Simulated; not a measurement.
# Na2Te (antifluorite): equation of state and elastic constants

One table from this session's results is given with a row withheld; the runs are named, their logs left out.

Computed with an electronic-structure code (DFT PBEsol, scalar-relativistic, plane waves, PAW, unless a step's input says otherwise).

### Starting point

The structure is cubic, space group Fm-3m (No. 225). The conventional cell has a = 7.250 Å, b = 7.250 Å, c = 7.250 Å, α = 90.00°, β = 90.00°, γ = 90.00°. Na (site symmetry -43m) has 4 Te at 3.14 Å as nearest neighbours. Te (site symmetry m-3m) is surrounded by 8 Na at 3.14 Å.

Structure file:

```
CELL_PARAMETERS angstrom
0.00000 3.62507 3.62507
3.62507 0.00000 3.62507
3.62507 3.62507 0.00000
ATOMIC_POSITIONS crystal
Na 0.25000 0.25000 0.25000
Na 0.75000 0.75000 0.75000
Te 0.00000 0.00000 0.00000
```

This cell comes from an earlier session at PBEsol: 31.758 Å³/atom at -0.03 GPa, on a 8×8×8 mesh.

Volume factors to run: 0.980, 1.020, 0.960, 1.040.

Set-up of the first run:

Contents of input.yaml:

```yaml
crystal:
  lattice:
    - [0.0, 3.6007443768, 3.6007443768]
    - [3.6007443768, 0.0, 3.6007443768]
    - [3.6007443768, 3.6007443768, 0.0]
  atoms:
    - { symbol: Na, position: [0.25, 0.25, 0.25] }
    - { symbol: Na, position: [0.75, 0.75, 0.75] }
    - { symbol: Te, position: [0.0, 0.0, 0.0] }
basis:
  ecutwfc: 420
  ecutrho_ratio: 4
kpoints:
  mp_grid: { grid: [8, 8, 8] }
hamiltonian:
  xc: pbesol
scf:
  occupations: { method: gaussian, width: 0.05 }
output:
  forces: true
  stress: true
  eigenvalues: true
```

Among the steps run: Scaling the volume by 0.980; Volume × 1.020; Scaling the volume by 0.960; Scaling the volume by 1.040.

One of the session's tables, all rows but one given; the rest of the session is left out.

It belongs to the step «The fit». 

| volume (Å³/atom) | energy (meV/atom) | pressure (GPa) | gap (eV) |
| --- | --- | --- | --- |
| 30.488 | 3.21 | 0.87 | 2.12 |
| 31.123 | ? | ? | ? |
| 31.758 | 0.00 | -0.03 | 2.02 |
| 32.394 | 0.88 | -0.41 | 1.97 |
| 33.029 | 3.19 | -0.75 | 1.92 |

Q: Estimate the row for volume (Å³/atom) = 31.123 from the others.

Worked estimate for «energy (meV/atom)». A straight line through the neighbours (30.488, 3.21) and (31.758, 0.00) gives 3.21 + (0.00 − 3.21) × (31.123 − 30.488) / (31.758 − 30.488) = 1.60; a parabola fitted to 3 rows on both sides gives 0.78.

**Answer.** energy (meV/atom): 0.72; pressure (GPa): 0.40; gap (eV): 2.07. In «energy (meV/atom)» the line misses by +0.88 and the parabola by +0.06.

Wall times with 3 atoms in the input, where recorded: PBEsol single point (5 runs), 0.53 to 1.5 s each; PBEsol elastic-constant run, 10 s. They ran on 4 threads (processor not recorded). Each time covers all that its run computed. The program was a development build.
